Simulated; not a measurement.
Computed with DFT PBE, scalar-relativistic, plane waves, PAW. Cutoff 420 eV, Γ-centred meshes of about 0.25 Å⁻¹ or finer for metals and 0.3 Å⁻¹ for insulators (2π included), Gaussian smearing. No spin polarisation.

A search for In₃Sb₂As relaxed 33 candidates briefly (structure types from databases with the species swapped and random cells on Wyckoff sites, of up to 6 atoms) and refined the best few.

The zero of energy is the elements' standard structures at the same level; no fitted shifts are applied.

**Question.** Which structure came out lowest?

**Answer.** Space group P1 (No. 1), triclinic, a = 4.548 Å, b = 6.115 Å, c = 8.304 Å, α = 68.9°, β = 83.3°, γ = 75.8°. In on its first site has 1 As at 2.77 Å, 2 Sb at 2.84–2.89 Å and 1 In at 2.84 Å; In on its second site is surrounded by 1 In at 2.84 Å and 3 Sb at 2.86–2.88 Å; In on its third site has 2 As at 2.75–2.76 Å and 2 Sb at 2.90–2.93 Å; Sb on its first site has 4 In at 2.84–2.90 Å; around As lie 1 Sb at 2.68 Å and 3 In at 2.75–2.77 Å; 1 more site not described. It came from a cell built on the sites of a database cell of Ag3AuS2 (P1). The next of the refined candidates lies 55 meV/atom higher. Its energy over the elements is −0.024 eV/atom, and it has a gap of 0.17 eV on the mesh. Its phonons weren't computed. 9 other screened cells within 0.15 eV/atom of the leader went unrefined.

Space group P1 (No. 1). a = 4.548 Å, b = 6.115 Å, c = 8.304 Å, α = 68.93°, β = 83.31°, γ = 75.81°
```tsv
atom	site	symmetry	x	y	z
In	1a	1	0.6803	0.6937	0.9934
In	1a	1	0.9433	0.4651	0.7511
In	1a	1	0.2092	0.0712	0.3026
Sb	1a	1	0.0912	0.9857	0.9974
Sb	1a	1	0.4516	0.5767	0.5249
As	1a	1	0.6245	0.3326	0.3056
```

It is the lowest that this search found, not a proven ground state; larger cells weren't tried, and a mixture of other phases may lie lower. These runs have no spin–orbit coupling, which can matter for Sb. Kohn–Sham gaps at this level usually fall short of measured ones. The missing spin–orbit coupling can work the other way here. The reference form of As is held partly by dispersion forces, which this level lacks. Small gaps are read on the mesh alone, and bands can cross between its points. The runs of the search kept here took about 340 CPU minutes on Arm Neoverse V1, a shared host. Some structure types and database cells were kept out of the candidates from the start, so a known form may be missing.
